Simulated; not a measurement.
Crystal: MoP.

```
Mo P
1.0
     0.00000    2.47573    2.47573
     2.47573    0.00000    2.47573
     2.47573    2.47573    0.00000
Mo P
1 1
Direct
  0.50000 0.50000 0.50000
  0.00000 0.00000 0.00000
```

The cell was built by a generator and needn't be a form met in nature.

```yaml
Program: an electronic-structure code
Task: relaxation of cell and atoms
Functional: PBEsol0
Potentials_or_basis: built-in PAW
Cutoff: "420 eV (not typed: the program's choice for these potentials)"
k_mesh: 5 × 5 × 5
Occupations: fermi-dirac, width 0.05 eV
Spin: no spin polarisation
```

At the start: volume 15.17 Å³/atom.

Where does the relaxation end?

It ends after 5 steps and the volume is 14.45 Å³/atom (-4.8 %); space group Fm-3m (No. 225, to 0.05 Å).

The path:
```
step  energy change (eV)  largest force (eV/Å)  volume (Å³)
   1              0.0000                0.0000        30.35
   2             -0.0440                0.0000        28.49
   3             -0.0480                0.0000        28.93
   4             -0.0480                0.0000        28.89
   5             -0.0478                0.0000        28.89
```

Final structure:
```cif
data_structure
_symmetry_space_group_name_H-M 'P 1'
_symmetry_Int_Tables_number 1
_cell_length_a 3.4443
_cell_length_b 3.4443
_cell_length_c 3.4443
_cell_angle_alpha 60.000
_cell_angle_beta 60.000
_cell_angle_gamma 60.000
_cell_volume 28.89
loop_
_atom_site_label
_atom_site_type_symbol
_atom_site_fract_x
_atom_site_fract_y
_atom_site_fract_z
_atom_site_occupancy
Mo1 Mo 0.50000 0.50000 0.50000 1
P1 P 0.00000 0.00000 0.00000 1
```

Caveat: the k mesh is coarse (spacing up to 0.44 Å⁻¹), so the values aren't converged, least of all with exact exchange; the plane-wave basis is chosen anew once the cell has moved, so the energies of steps on either side of that aren't comparable; the PAW data sets come from PBE, with cores solved anew for the run's functional, which leaves a small shift of forces and pressure.

The PBEsol0 cell relaxation behind this (2 atoms in its input) took 31 s (wall time) on one NVIDIA H100 GPU, with 2 threads of AMD EPYC 7R13 (Zen 3). The host was shared, and the program was a development build.
